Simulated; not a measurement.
# Sb started on a Ga site and a Ga vacancy, 6.93 Å apart on the ideal sites in zincblende GaAs, 63 atoms, charge +1

All numbers come from an electronic-structure code (PAW, plane waves, no spin–orbit coupling) at the single k point (¼, ¼, ¼) without its symmetry partners. The atoms were relaxed with PBEsol in a fixed cell; other functionals are single points on those atoms unless said otherwise. The valence top and gap of the host come from its small cell on a dense mesh, with the band extrema sought between the mesh points, lined up by the mean potential, PBEsol gap 0.42 eV, r²SCAN gap 0.99 eV. The charge correction uses an assumed dielectric constant of 12.9.

Cell: a = 11.320 Å, b = 11.320 Å, c = 11.320 Å, α = 90.00°, β = 90.00°, γ = 90.00°.

Nearest atoms after relaxation, from the placed atom (for vacancies from the middle of the vacant sites): As at 2.62 Å, As at 2.63 Å, As at 2.63 Å, As at 2.63 Å.

Chemical potentials μ are those of reference phases of the elements at zero temperature by the same functional (the usual solids, diamond for C, grey Sn, and the molecules H2, N2, O2, F2, Cl2, Br2 and S8).

```csv
functional,E(defect) − E(host) − Σ nμ + q·E_VBM (eV),monopole (eV),alignment (eV),formation energy at E_F = VBM (eV),moment (μB),"wall time, shared host"
PBEsol,4.11,0.14,-0.07,4.18,2.0,14 s on NVIDIA GB300 (relaxation)
r²SCAN,4.73,0.14,-0.07,4.80,2.0,16 s on NVIDIA GB300
```

(1) How does the monopole term follow by hand for this cubic cell?

r²SCAN one-electron levels near the gap (the ten most localised at most), from the host's valence top, not corrected for the charge's images:

| level (eV) | spin | filling | atoms sharing it | element of the atom with most weight |
| --- | --- | --- | --- | --- |
| -0.15 | up | 1.00 | 32.6 | spread |
| -0.14 | up | 1.00 | 31.4 | spread |
| 0.17 | down | 0.00 | 13.7 | As |
| 0.18 | down | 0.00 | 12.5 | As |
| 0.95 | up | 0.00 | 13.1 | Sb |
| 0.96 | down | 0.00 | 13.1 | Sb |

All elements are taken at their own reference at once; growth conditions shift these energies, within the limits that competing phases set.

One k point and a cell of this size can leave errors of several tenths of an eV in such numbers.

Results:

(1) q²·α·e²/(4πε₀)/(2εL) with the Madelung constant α = 2.837 and e²/4πε₀ = 14.40 eV·Å: 1 × 2.837 × 14.40 / (2 × 12.9 × 11.320) = 0.14 eV.

The moment of 2.0 μB with both functionals fits a simple electron count. Antimony on a gallium site has two electrons more than its four bonds need, while the gallium vacancy leaves its arsenic dangling bonds three electrons short. Transfer from antimony to the vacancy therefore leaves two holes in the positive cell, and exchange favours parallel spins when these occupy nearly degenerate arsenic p-like orbitals. The empty spin-down pair with most weight on As and the empty Sb-weighted states suggest this picture, but all lie too close to a band edge to establish localised holes or a deep donor level.

The four Sb–As distances of 2.62 to 2.63 Å are nearly equal and longer than the host's Ga–As bond, as expected for the larger antimony atom, with no sign of a strong off-centre distortion. The formation energies, 4.18 and 4.80 eV, make the pair costly at the valence top for the stated elemental references. Whether the two defects attract each other remains open without the energies of the isolated constituents.
